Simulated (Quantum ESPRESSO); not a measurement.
# KI (Fm-3m): zone-centre phonons

Aim: the zone-centre modes of KI (Fm-3m).

Main program and level: Quantum ESPRESSO 7.5; DFT LDA, scalar-relativistic, plane waves, PseudoDojo norm-conserving pseudopotentials.

### Step 1. Starting point

Symmetry: Fm-3m, No. 225, cubic system. Conventional cell: a = 7.066 Å, b = 7.066 Å, c = 7.066 Å, α = 90.00°, β = 90.00°, γ = 90.00°. Nearest to K lie 6 I at 3.53 Å. I has 6 K at 3.53 Å nearest. Farther neighbours and most contacts between anions are not listed.

As a file:

```cif
data_structure
_symmetry_space_group_name_H-M 'Fm-3m'
_symmetry_Int_Tables_number 225
_cell_length_a 7.0655
_cell_length_b 7.0655
_cell_length_c 7.0655
_cell_angle_alpha 90.000
_cell_angle_beta 90.000
_cell_angle_gamma 90.000
_cell_volume 352.73
loop_
_atom_site_label
_atom_site_type_symbol
_atom_site_symmetry_multiplicity
_atom_site_Wyckoff_symbol
_atom_site_fract_x
_atom_site_fract_y
_atom_site_fract_z
_atom_site_occupancy
K1 K 4 a 0.00000 0.00000 0.00000 1
I1 I 4 b 0.00000 0.50000 0.00000 1
```

### Step 2. A probe with smearing

A cheap run with smearing and empty bands tells whether the crystal has a gap, which decides between fixed occupations and smearing later on.

Contents of probe.in:

```
 &control
    calculation='scf',
    prefix='x',
    outdir='./tmp',
    pseudo_dir='./pseudo',
    tprnfor=.true.,
    tstress=.true.,
    verbosity='high',
 /
 &system
    ibrav=0,
    nat=2,
    ntyp=2,
    ecutwfc=79.0,
    occupations='smearing',
    smearing='gaussian',
    degauss=0.01,
 /
 &electrons
    conv_thr=1.0d-07,
    mixing_beta=0.7,
    electron_maxstep=100,
 /
ATOMIC_SPECIES
 K      39.0983  K.upf
 I     126.9045  I.upf
CELL_PARAMETERS angstrom
    -3.532775000    0.000000000    3.532775000
     0.000000000    3.532775000    3.532775000
    -3.532775000    3.532775000    0.000000000
ATOMIC_POSITIONS crystal
 K      0.000000000   0.000000000   0.000000000
 I      0.500000000   0.500000000   0.500000000
K_POINTS automatic
 4 4 4 0 0 0
```

Run with:

```console
> OMP_NUM_THREADS=1 mpirun -n 4 pw.x -nk 4 -in probe.in > probe.out
```

Output:

```text
[banners, grids, parts of the stress and lines that vanish by symmetry left out]
Program PWSCF v.7.5
     Message from routine setup:
     using ibrav=0 with symmetry is DISCOURAGED, use correct ibrav instead
[...]
kinetic-energy cutoff     =      79.0000  Ry
     charge density cutoff     =     316.0000  Ry
     scf convergence threshold =      1.0E-07
[...]
Exchange-correlation= SLA  PW   NOGX NOGC
                           (   1   4   0   0   0   0   0)
[...]
48 Sym. Ops., with inversion, found
[...]
(     0          1          0      )
                  (     0          0          1      )
[...]
(  0.0000000  1.0000000  0.0000000 )
                  ( -0.0000000 -0.0000000  1.0000000 )
[...]
(     1          0         -1      )
                  (     0          0         -1      )
[...]
( -0.0000000 -1.0000000 -0.0000000 )
[...]
(     0          1         -1      )
                  (     0          1          0      )
[...]
( -1.0000000  0.0000000  0.0000000 )
                  (  0.0000000  1.0000000 -0.0000000 )
[...]
number of k points=     8  Gaussian smearing, width (Ry)=  0.0100
[...]
End of self-consistent calculation
[...]
the Fermi energy is     3.5805 ev
!    total energy              =     -86.08746230 Ry
[...]
convergence has been achieved in   5 iterations
[...]
atom    1 type  1   force =    -0.00000000   -0.00000000    0.00000000
     atom    2 type  2   force =     0.00000000    0.00000000    0.00000000
[...]
Total force =     0.000000     Total SCF correction =     0.000000
[...]
total   stress  (Ry/bohr**3)                   (kbar)     P=      -13.11
[...]
XML data file, charge density, pseudopotentials, collected wavefunctions

   JOB DONE.
```

The job ended after 3.3 s (4 MPI ranks of Arm Neoverse V2, shared host; 13 s of CPU time).

This step gave:

```yaml
volume_per_atom: 44.09 Å³
pressure: -1.311 GPa
gap_on_the_k_mesh: 3.602 eV
```

A gap of 3.6 eV opens on this mesh, so the crystal is taken as an insulator; the start stands at -1.3 GPa.

### Step 3. Relaxation

The relaxation runs at a cutoff a fifth above that of the response, since stress converges more slowly with the basis than frequencies do. Forces and stress are brought to rest with tight thresholds.

Contents of relax.in:

```
 &control
    calculation='vc-relax',
    prefix='x',
    outdir='./tmp',
    pseudo_dir='./pseudo',
    tprnfor=.true.,
    tstress=.true.,
    forc_conv_thr=2.0d-05,
    etot_conv_thr=1.0d-07,
    nstep=40,
 /
 &system
    ibrav=0,
    nat=2,
    ntyp=2,
    ecutwfc=95,
    occupations='fixed',
    nbnd=10,
 /
 &electrons
    conv_thr=1.0d-11,
    mixing_beta=0.7,
    electron_maxstep=100,
 /
 &ions
 /
 &cell
    press_conv_thr=0.2,
 /
ATOMIC_SPECIES
 K      39.0983  K.upf
 I     126.9045  I.upf
CELL_PARAMETERS angstrom
    -3.532775000    0.000000000    3.532775000
     0.000000000    3.532775000    3.532775000
    -3.532775000    3.532775000    0.000000000
ATOMIC_POSITIONS crystal
 K      0.000000000   0.000000000   0.000000000
 I      0.500000000   0.500000000   0.500000000
K_POINTS automatic
 6 6 6 0 0 0
```

Run with:

```console
> OMP_NUM_THREADS=1 mpirun -n 4 pw.x -nk 4 -in relax.in > relax.out
```

Output:

```text
[banners, grids, parts of the stress and lines that vanish by symmetry left out]
[banner, memory and clock lines left out]
Program PWSCF v.7.5

[...]
kinetic-energy cutoff     =      95.0000  Ry
     charge density cutoff     =     380.0000  Ry
     scf convergence threshold =      1.0E-11
[...]
energy convergence thresh.=      1.0E-07
     force convergence thresh. =      2.0E-05
     press convergence thresh. =      2.0E-01
     Exchange-correlation= SLA  PW   NOGX NOGC
                           (   1   4   0   0   0   0   0)
[...]
48 Sym. Ops., with inversion, found
[...]
number of k points=    16
[...]
End of self-consistent calculation
[...]
highest occupied, lowest unoccupied level (ev):     1.1084    4.7117
!    total energy              =     -86.08758168 Ry
[...]
convergence has been achieved in  10 iterations
[...]
atom    1 type  1   force =     0.00000000   -0.00000000    0.00000000
     atom    2 type  2   force =    -0.00000000   -0.00000000    0.00000000
     Total force =     0.000000     Total SCF correction =     0.000000
[...]
total   stress  (Ry/bohr**3)                   (kbar)     P=      -13.15
[...]
number of bfgs steps    =   0
[...]
CELL_PARAMETERS (angstrom)
[...]
ATOMIC_POSITIONS (crystal)
K                0.0000000000        0.0000000000       -0.0000000000
I                0.5000000000        0.5000000000        0.5000000000
[...]
New effective cutoffs (rho, wfc):  381.49   95.42
[...]
End of self-consistent calculation
[...]
highest occupied, lowest unoccupied level (ev):     1.1552    4.7738
!    total energy              =     -86.08792936 Ry
[...]
convergence has been achieved in   7 iterations
[...]
atom    1 type  1   force =    -0.00000000    0.00000000   -0.00000000
     atom    2 type  2   force =    -0.00000000    0.00000000   -0.00000000
     Total force =     0.000000     Total SCF correction =     0.000000
[...]
total   stress  (Ry/bohr**3)                   (kbar)     P=      -12.54
[...]
number of bfgs steps    =   1
[...]
WARNING: bfgs curvature condition failed, Theta= 0.843
[...]
CELL_PARAMETERS (angstrom)
[...]
ATOMIC_POSITIONS (crystal)
K                0.0000000000       -0.0000000000        0.0000000000
I                0.5000000000        0.5000000000        0.5000000000
[...]
New effective cutoffs (rho, wfc):  384.06   96.07
[...]
End of self-consistent calculation
[...]
highest occupied, lowest unoccupied level (ev):     1.2266    4.8682
!    total energy              =     -86.08841604 Ry
[...]
convergence has been achieved in   8 iterations
[...]
atom    1 type  1   force =     0.00000000    0.00000000    0.00000000
     atom    2 type  2   force =    -0.00000000   -0.00000000    0.00000000
     Total force =     0.000000     Total SCF correction =     0.000000
[...]
total   stress  (Ry/bohr**3)                   (kbar)     P=      -11.56
[...]
number of bfgs steps    =   2
[...]
CELL_PARAMETERS (angstrom)
[...]
ATOMIC_POSITIONS (crystal)
[...]
New effective cutoffs (rho, wfc):  387.98   97.04
[...]
End of self-consistent calculation
[...]
highest occupied, lowest unoccupied level (ev):     1.7714    5.5915
!    total energy              =     -86.09050526 Ry
[...]
convergence has been achieved in   7 iterations
[...]
atom    1 type  1   force =     0.00000000   -0.00000000    0.00000000
     atom    2 type  2   force =    -0.00000000    0.00000000   -0.00000000
     Total force =     0.000000     Total SCF correction =     0.000000
[...]
total   stress  (Ry/bohr**3)                   (kbar)     P=       -2.68
[...]
number of bfgs steps    =   5
[...]
New effective cutoffs (rho, wfc):  408.47  102.17
[...]
highest occupied, lowest unoccupied level (ev):     1.9259    5.7973
!    total energy              =     -86.09059184 Ry
[...]
convergence has been achieved in   9 iterations
[...]
atom    1 type  1   force =    -0.00000000   -0.00000000    0.00000000
     atom    2 type  2   force =    -0.00000000    0.00000000   -0.00000000
     Total force =     0.000000     Total SCF correction =     0.000000
[...]
total   stress  (Ry/bohr**3)                   (kbar)     P=        0.31
[...]
number of bfgs steps    =   6
[...]
New effective cutoffs (rho, wfc):  407.92  102.03
[...]
highest occupied, lowest unoccupied level (ev):     1.9097    5.7757
!    total energy              =     -86.09059295 Ry
[...]
convergence has been achieved in   6 iterations
[...]
atom    1 type  1   force =    -0.00000000   -0.00000000    0.00000000
     atom    2 type  2   force =     0.00000000    0.00000000   -0.00000000
     Total force =     0.000000     Total SCF correction =     0.000000
[...]
total   stress  (Ry/bohr**3)                   (kbar)     P=       -0.01
[...]
number of bfgs steps    =   7
[...]
CELL_PARAMETERS (angstrom)
[...]
ATOMIC_POSITIONS (crystal)
[...]
New effective cutoffs (rho, wfc):  407.94  102.04
[...]
End of self-consistent calculation
[...]
highest occupied, lowest unoccupied level (ev):     1.9103    5.7764
!    total energy              =     -86.09059295 Ry
[...]
convergence has been achieved in   4 iterations
[...]
atom    1 type  1   force =     0.00000000   -0.00000000    0.00000000
     atom    2 type  2   force =    -0.00000000   -0.00000000    0.00000000
     Total force =     0.000000     Total SCF correction =     0.000000
[...]
total   stress  (Ry/bohr**3)                   (kbar)     P=       -0.00
[...]
bfgs converged in   9 scf cycles and   8 bfgs steps
[...]
End of BFGS Geometry Optimization
     Final enthalpy           =     -86.0905929543 Ry
     File ./tmp/x.bfgs deleted, as requested
[...]
CELL_PARAMETERS (angstrom)
[...]
ATOMIC_POSITIONS (crystal)
K                0.0000000000       -0.0000000000       -0.0000000000
I                0.5000000000        0.5000000000        0.5000000000
[...]
Final scf calculation at the relaxed structure.
[...]
kinetic-energy cutoff     =      95.0000  Ry
     charge density cutoff     =     380.0000  Ry
     scf convergence threshold =      1.0E-13
[...]
press convergence thresh. =      2.0E-01
     Exchange-correlation= SLA  PW   NOGX NOGC
                           (   1   4   0   0   0   0   0)
[...]
48 Sym. Ops., with inversion, found
[...]
number of k points=    16
[...]
c_bands:  1 eigenvalues not converged
[...]
End of self-consistent calculation
[...]
highest occupied, lowest unoccupied level (ev):     1.9103    5.7764
!    total energy              =     -86.09059092 Ry
[...]
convergence has been achieved in  11 iterations
[...]
atom    1 type  1   force =     0.00000000    0.00000000   -0.00000000
     atom    2 type  2   force =     0.00000000    0.00000000   -0.00000000
     Total force =     0.000000     Total SCF correction =     0.000000
[...]
total   stress  (Ry/bohr**3)                   (kbar)     P=       -0.01
[...]
XML data file, charge density, pseudopotentials, collected wavefunctions
```

Elapsed: 50 s, on 4 MPI ranks.

Step by step:

```tsv
step	energy less that of the first step (eV)	largest force (eV/Å)	pressure (GPa)	volume (Å³)
1	0.0000	0.0000	-1.31	88.18
2	-0.0047	0.0000	-1.25	87.59
3	-0.0114	0.0000	-1.16	86.71
4	-0.0202	0.0000	-1.00	85.40
5	-0.0307	0.0000	-0.73	83.46
6	-0.0398	0.0000	-0.27	80.61
7	-0.0410	0.0000	0.03	79.06
8	-0.0410	0.0000	0.00	79.22
9	-0.0410	0.0000	0.00	79.21
10	-0.0409	0.0000	0.00	79.21
```

```tsv
conventional cell, symmetrised	before	after	change
a (Å)	7.066	6.817	-3.5 %
b (Å)	7.066	6.817	-3.5 %
c (Å)	7.066	6.817	-3.5 %
volume (Å³/atom)	44.09	39.61	-10.2 %
```

Final coordinates:

```xyz
2
Lattice="-3.4087 0.0000 3.4087 0.0000 3.4087 3.4087 -3.4087 3.4087 0.0000" Properties=species:S:1:pos:R:3 pbc="T T T"
K     0.0000    0.0000    0.0000
I    -3.4087    3.4087    3.4087
```

The last row of the table of steps is pw.x's closing run on a basis chosen anew for the final cell, so its energy can jump.

Numbers from this step:

- volume per atom: 39.61 Å³
- pressure: -0.001 GPa
- gap on the k-mesh: 3.866 eV

The volume changes by -10.2 % from the cell with which this run began.

### Step 4. Self-consistent run for the response

The response is built on this ground state, so it is converged far tighter than an energy would need. With a gap, occupations are fixed, which also allows the response to an electric field.

Contents of scf.in:

```
 &control
    calculation='scf',
    prefix='x',
    outdir='./tmp',
    pseudo_dir='./pseudo',
    tprnfor=.true.,
    tstress=.true.,
 /
 &system
    ibrav=0,
    nat=2,
    ntyp=2,
    ecutwfc=79.0,
    occupations='fixed',
    nbnd=10,
 /
 &electrons
    conv_thr=1.0d-12,
    mixing_beta=0.7,
    electron_maxstep=100,
 /
ATOMIC_SPECIES
 K      39.0983  K.upf
 I     126.9045  I.upf
CELL_PARAMETERS angstrom
    -3.408681729    0.000000000    3.408681729
     0.000000000    3.408681729    3.408681729
    -3.408681729    3.408681729    0.000000000
ATOMIC_POSITIONS crystal
 K      0.000000000   0.000000000   0.000000000
 I      0.500000000   0.500000000   0.500000000
K_POINTS automatic
 8 8 8 0 0 0
```

Run with:

```console
> OMP_NUM_THREADS=1 mpirun -n 4 pw.x -nk 4 -in scf.in > scf.out
```

Output:

```text
[banners, grids, parts of the stress and lines that vanish by symmetry left out]
[banner, memory and clock lines left out]
Program PWSCF v.7.5

[...]
kinetic-energy cutoff     =      79.0000  Ry
     charge density cutoff     =     316.0000  Ry
     scf convergence threshold =      1.0E-12
[...]
Exchange-correlation= SLA  PW   NOGX NOGC
                           (   1   4   0   0   0   0   0)
[...]
48 Sym. Ops., with inversion, found
[...]
number of k points=    29
[...]
End of self-consistent calculation
[...]
highest occupied, lowest unoccupied level (ev):     1.9102    5.7764
!    total energy              =     -86.09055716 Ry
[...]
convergence has been achieved in  10 iterations
[...]
atom    1 type  1   force =    -0.00000000   -0.00000000   -0.00000000
     atom    2 type  2   force =     0.00000000    0.00000000   -0.00000000
     Total force =     0.000000     Total SCF correction =     0.000000
[...]
total   stress  (Ry/bohr**3)                   (kbar)     P=       -0.03
[...]
XML data file, charge density, pseudopotentials, collected wavefunctions
```

Wall time 13 s (4 MPI ranks); 50 s of CPU time.

Numbers from this step:

```yaml
pressure: -0.003000 GPa
```

The cell stands at -0.0030 GPa, close enough for phonons.

(Continued in part 2 of 4.)

[Host names and launcher messages were left out of these logs when they were recorded.]

[Logs are printed without paths, hosts, clocks, repeated set-up lines and the standing remarks that a program may print on its own settings, such as how far it seeks lower states.]

[Hosts, paths, dates, database ids (printed as entryN), source tags and the programs' standing remarks are cut or masked in the printed files.]
